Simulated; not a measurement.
Free-standing sheet of LaOF, relaxed with PBE+D3(BJ):

```yaml
crystal:
  lattice:
    - [3.79099, 0.00000, 0.00000]
    - [0.00000, 3.79099, 0.00000]
    - [0.00000, 0.00000, 34.00000]
  periodic: [true, true, false]
  atoms:
    - { symbol: La, position: [0.00000, 0.50000, 0.53944] }
    - { symbol: La, position: [0.50000, 0.00000, 0.46056] }
    - { symbol: O, position: [0.00000, 0.00000, 0.50000] }
    - { symbol: O, position: [0.50000, 0.50000, 0.50000] }
    - { symbol: F, position: [0.50000, 0.00000, 0.56845] }
    - { symbol: F, position: [0.00000, 0.50000, 0.43155] }
```

All runs: unnamed code, plane waves and PAW. First level: PBE+D3(BJ), scalar-relativistic. Settings: cutoff 420 eV, Γ-centred mesh 6×6×1 on the computed 6-atom cell, Gaussian smearing of 0.02 eV; no spin polarisation. The sheet is isolated along c (Coulomb cut-off).

* Band gap on the sampled k points: 4.12 eV
* Least direct gap: 4.27 eV
* Ionisation potential from the Kohn-Sham band edge: 5.58 eV
* Electron affinity from the Kohn-Sham band edge: 1.46 eV

Question: What does PBE+D3(BJ) with spin-orbit coupling give at the same atoms (6×6×1 mesh, 420 eV)?

Answer: Band gap on the sampled k points 4.13 eV; least direct gap 4.25 eV; ionisation potential from the Kohn-Sham band edge 5.57 eV; electron affinity from the Kohn-Sham band edge 1.45 eV.

Empty f levels come out too low without a Hubbard U and can form the conduction band's edge or flat bands above it. The sheet is a generated trial structure of the MOX type, which may not exist.

Wall time of the runs with 6 atoms in the input: PBE+D3(BJ) single point, 55 s; PBE+D3(BJ) single point with spin-orbit coupling, 6.1 min. They ran on 2 threads of Arm Neoverse V2. Launch command: `dft run input.yaml --threads 2 --pin off --max-ram 5632MiB --backend cpu --events-out ev --progress --plain --runs-dir out`. This isn't a like-for-like benchmark. The hosts were shared with other jobs. The program was a development build.
